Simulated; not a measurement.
An input:

```yaml
crystal:
  lattice:
    - [3.3626965623, 0.0, 0.0]
    - [-1.6813482811, 2.9121806481, 0.0]
    - [0.0, 0.0, 5.4187903016]
  atoms:
    - { symbol: Dy, position: [0.3333333333, 0.6666666667, 0.25], spin: 4.7 }
    - { symbol: Dy, position: [0.6666666667, 0.3333333333, 0.75], spin: 4.7 }
hamiltonian:
  xc: pbesol
  pseudopotentials:
    kind: paw
    paw:
      Dy: "pseudopotentials/Dy.paw"
basis:
  ecutwfc: 420
  fft_grid_basis: typed
kpoints:
  mp_grid: { grid: [14, 14, 8], shift: [0, 0, 0] }
magnetization:
  spin_polarized: true
scf:
  occupations: { method: fermi_dirac, width: 0.05 }
output:
  stress: true
```

Output

```
Warning: the record states the generating functional pbe (its physics header spells it `PBE`), which answers neither for hamiltonian.xc's functional nor for the pbesol family's — results may be inconsistent (PPs are generated against a specific XC)
Warning: where this run starts from atoms, the 4f shell of Dy (site 0, from 0) starts with a moment of 4.54 μB, by Hund's first rule and in the place of the 4.70 μB that the deck gives it, the electrons of either spin spread evenly over its orbitals. The first iterations hold it so, then one of them chooses the order of the orbitals in the run's own bands; that SCF has its whole band count from the start. From atoms the spins of two such shells start parallel, and a state with them opposed can lie lower; the other sense is tried behind the close alone, where the run goes by scf.lower_state_search: standard or full and nothing bars that. To start from spheres of the given moment, with no order chosen, type scf.initial_density.shell_occupations: []
Warning: where this run starts from atoms, the 4f shell of Dy (site 1, from 0) starts with a moment of 4.54 μB, by Hund's first rule and in the place of the 4.70 μB that the deck gives it, the electrons of either spin spread evenly over its orbitals. The first iterations hold it so, then one of them chooses the order of the orbitals in the run's own bands; that SCF has its whole band count from the start. From atoms the spins of two such shells start parallel, and a state with them opposed can lie lower; the other sense is tried behind the close alone, where the run goes by scf.lower_state_search: standard or full and nothing bars that. To start from spheres of the given moment, with no order chosen, type scf.initial_density.shell_occupations: []
Engine: dft, aarch64-unknown-linux-gnu
Pseudopotentials: kind: paw
Pseudopotential: Dy, paw, valence charge 20, recommended cutoff 420 eV (normal) 
Functional definition: PBEsol
  exchange = pbesol_x
  correlation = pbesol_c
Crystal: 2 atoms, lattice volume = 53.065 Å³
Basis set: ecut = 420 eV, 1087 PW (Γ)
Bands: 30, of which v1, the nominal top of the filled ones, is band 20 counted from 1 (19 counted from 0)
Symmetry: 24 space group operations
Space group: P63/mmc (ITA 194), of the structure as read, at distance tolerance 3.8e-5 Å
Magnetic group: BNS 194.263 (UNI 1493), of the structure as read, at distance tolerance 3.8e-5 Å
k-points: 120 of 1568
Non-local potential: Dy, projectors of the file, l = 0: 3, l = 1: 2, l = 2: 2, l = 3: 3
PAW form: soft (Blöchl's): semilocal exchange-correlation on the pseudo side does not see the compensation charge
PAW frozen core: Dy, regenerated for the run's functional, and the local potential with it (the file was generated under x = pbe(κ = 0.804, μ = 0.2195149727645171), c = pbe(β = 0.06672455060314922))
PAW one-centre angular grid: Dy, 590 points (default); XC on 64 Gauss nodes
Initial density: superposition of atomic densities (chi_scale 0.1, normalization cell)
Initial wavefunctions: pseudopotential atomic-orbital guess
Functional: x = pbesol(κ = 0.804, μ = 0.12345679012345678), c = pbesol(β = 0.046)
SCF iter   1: F=—  HF=-20995.326045 eV  |F-HF|=—  |Δ(HF+E_count)|=         —  Δρ=4.08e-2 (↑1.20e-2 ↓4.08e-2)  dr2=1.16e0  dr2_m=1.08e-1  M=9.160 μB ∫|m|=9.232 μB  β_m=0.30  ethr=3.10e-3  ⟨swp⟩=5.7  Hψ=28440  notcnv=0  defer=33
spin=Collinear: Kerker preconditioning applied to the charge; magnetization (m = ρ↑ − ρ↓) channel mixes plain (no charge-response kernel on spin).
SCF iter   2: F=—  HF=-20993.388436 eV  |F-HF|=—  |Δ(HF+E_count)|=    1.94e0  Δρ=2.69e-2 (↑3.81e-3 ↓2.69e-2)  dr2=3.86e-1  dr2_m=8.14e-2  M=9.172 μB ∫|m|=9.253 μB  β_m=0.55  ethr=2.90e-3  ⟨swp⟩=2.5  Hψ=14186  notcnv=0  defer=1
SCF iter   3: F=—  HF=-20993.358201 eV  |F-HF|=—  |Δ(HF+E_count)|=   3.02e-2  Δρ=2.08e-2 (↑5.52e-3 ↓2.08e-2)  dr2=3.18e-1  dr2_m=2.96e-2  M=9.213 μB ∫|m|=9.368 μB  β_m=0.54  ethr=9.66e-4  ⟨swp⟩=3.3  Hψ=13976  notcnv=0  defer=1
SCF iter   4: F=—  HF=-20992.135729 eV  |F-HF|=—  |Δ(HF+E_count)|=    1.22e0  Δρ=3.49e-3 (↑2.06e-3 ↓3.49e-3)  dr2=9.06e-3  dr2_m=2.12e-3  M=9.244 μB ∫|m|=9.449 μB  β_m=0.77  ethr=7.95e-4  ⟨swp⟩=3.0  Hψ=15237  notcnv=0  defer=1
SCF iter   5: F=—  HF=-20992.072010 eV  |F-HF|=—  |Δ(HF+E_count)|=         —  Δρ=1.70e-2 (↑1.39e-3 ↓1.70e-2)  dr2=2.33e-2  dr2_m=3.48e-2  M=9.364 μB ∫|m|=9.473 μB  β_m=0.77  ethr=2.27e-5  ⟨swp⟩=2.0  Hψ=16204  notcnv=0  defer=16
...
SCF iter  24: F=—  HF=-20992.488729 eV  |F-HF|=—  |Δ(HF+E_count)|=   3.12e-6  Δρ=1.64e-5 (↑4.60e-6 ↓1.64e-5)  dr2=2.81e-8  dr2_m=3.11e-8  M=9.461 μB ∫|m|=9.476 μB  β_m=0.55  ethr=9.27e-11  ⟨swp⟩=3.1  Hψ=35549  notcnv=0  defer=70
SCF iter  25: F=—  HF=-20992.488734 eV  |F-HF|=—  |Δ(HF+E_count)|=   5.33e-6  Δρ=1.07e-5 (↑2.84e-6 ↓1.07e-5)  dr2=3.58e-8  dr2_m=1.10e-8  M=9.462 μB ∫|m|=9.477 μB  β_m=0.89  ethr=7.04e-11  ⟨swp⟩=3.6  Hψ=43066  notcnv=0  defer=70
SCF iter  26: F=—  HF=-20992.488736 eV  |F-HF|=—  |Δ(HF+E_count)|=   1.21e-6  Δρ=6.03e-6 (↑3.03e-6 ↓6.03e-6)  dr2=1.70e-8  dr2_m=5.63e-9  M=9.462 μB ∫|m|=9.477 μB  β_m=0.94  ethr=7.04e-11  ⟨swp⟩=3.2  Hψ=38875  notcnv=0  defer=70
SCF iter  27: F=—  HF=-20992.488736 eV  |F-HF|=—  |Δ(HF+E_count)|=   3.40e-8  Δρ=3.15e-6 (↑1.20e-6 ↓3.15e-6)  dr2=2.10e-9  dr2_m=1.90e-9  M=9.462 μB ∫|m|=9.477 μB  β_m=0.97  ethr=4.25e-11  ⟨swp⟩=2.0  Hψ=29376  notcnv=0  defer=70
SCF iter  28: F=—  HF=-20992.488736 eV  |F-HF|=—  |Δ(HF+E_count)|=   1.09e-8  Δρ=1.84e-6 (↑4.80e-7 ↓1.84e-6)  dr2=1.17e-9  dr2_m=5.57e-10  M=9.462 μB ∫|m|=9.477 μB  β_m=0.99  ethr=5.25e-12  ⟨swp⟩=2.4  Hψ=31517  notcnv=0  defer=70
SCF iter  29: F=-20992.488736 eV  HF=-20992.488736 eV  |F-HF|=6.20e-8  |Δ(HF+E_count)|=   6.52e-9  Δρ=1.22e-5 (↑1.28e-6 ↓1.22e-5)  dr2=5.77e-8  dr2_m=1.78e-8  M=9.462 μB ∫|m|=9.477 μB  ethr=2.92e-12  ⟨swp⟩=2.5  Hψ=54639  notcnv=0
SCF 2 converged in 29 iterations: F = -20992.488736 eV  dr2 = 5.77e-8
SCF converged after 29 iterations
Magnetization: 9.4619 μB (24.7310 up, 15.2690 down)
Absolute magnetization: 9.4758 μB (∫|ρ↑−ρ↓|, with the PAW one-centre terms)
Spin contamination: 0.1552 ħ² per cell (⟨S²⟩ above its minimum at these occupations)
Per-site moments (μB) at R_I (Å): [(4.71274577901739, 1.374935258375261), (4.712745779017393, 1.374935258375261)]
Free energy (F): -20992.488736 eV
Harris-Foulkes:  -20992.488736 eV  (|F-HF|=6.20e-8)
Internal energy: -20992.390958 eV  (E = F + TS)
E sigma→0 (E₀):  -20992.439847 eV
Entropy (-TS):   -0.097778 eV (-48.889 meV/atom)
Fermi energy:    14.896222 eV
--- Per-component energies (eV) ---
  E_band       = 94.951821
  E_kinetic    = 744.690585
  E_local      = -6377.766635  (includes V_loc(G=0)·N_el)
  E_nonlocal   = 1548.161782
  E_hartree    = 2635.080120
  E_xc         = -367.199003
  E_vxc        = -424.592048  (∫ρ·V_xc dr)
  E_paw        = -13599.631709  (= ΣΔE_a)
  E_vpaw       = -665.726606  (= ΣTr[D̂ρ^β])
  E_aug_tail   = -0.000006  (compensation charges beyond the density's cutoff)
  E_ewald      = -5577.353910
  E_core_change = 1.627818  (= ΣΔE_core)
  E_smearing   = -0.097778  (= −TS)
  E_closure    = -0.000000  (closes the sum)
  Σ components = -20992.488736   (vs F -20992.488736, Δ=0.00e0)
--- Stress (GPa, compression-positive) ---
        5.407894       0.239885      -0.000000
        0.239885       5.130899       0.000000
       -0.000000       0.000000       4.698842
  P = ⅓ Tr σ = 5.0792 GPa (50.792 kbar)
--- Band table (eV; the first three rows and the last of 570) ---
  k-point 0 ↑: bands = ["-32.0287", "-31.9035", "-8.4823", "-7.4541", "-7.4529", "-7.2916", "-7.2897", "-7.2659", "9.6152", "11.2955", "11.3221", "11.3325", "11.3411", "11.4126", "11.4265", "11.4413", "11.4562", "11.8733", "11.8771", "11.8888", "12.0218", "12.0229", "12.0574", "12.5267", "16.9000", "17.0248", "17.0434", "17.1586", "17.8341", "17.8536"]
  k-point 1 ↑: bands = ["-32.0240", "-31.9083", "-8.4403", "-7.4480", "-7.4469", "-7.3173", "-7.2978", "-7.2960", "9.7535", "11.2930", "11.3196", "11.3367", "11.3448", "11.4060", "11.4238", "11.4432", "11.4587", "11.8692", "11.8877", "11.8887", "12.0148", "12.0246", "12.0579", "12.5010", "16.6945", "16.9570", "16.9753", "17.0422", "17.7240", "17.7433"]
  k-point 2 ↑: bands = ["-32.0106", "-31.9221", "-8.3193", "-7.4632", "-7.4305", "-7.4275", "-7.3156", "-7.3138", "10.1475", "11.2900", "11.3128", "11.3427", "11.3581", "11.3916", "11.4160", "11.4482", "11.4624", "11.8701", "11.8861", "11.9055", "11.9930", "12.0320", "12.0586", "12.3701", "16.2789", "16.7378", "16.8561", "16.8739", "17.4628", "17.4816"]
  k-point 284 ↓: bands = ["-29.8452", "-29.8452", "-7.0479", "-7.0479", "-6.0982", "-6.0982", "-6.0895", "-6.0895", "13.0321", "13.0321", "14.5179", "14.5179", "14.7802", "14.7802", "14.8659", "14.8659", "15.2490", "15.2490", "15.4127", "15.4127", "15.5260", "15.5260", "15.5558", "15.5558", "15.6898", "15.6898", "18.0458", "18.0458", "19.2786", "19.2786"]
```

With an open f shell the SCF can settle in more than one state.

The PBEsol equation of state behind this (2 atoms in its input) needed 3.1 min of wall time on 4 threads (processor not recorded). The program was a development build.
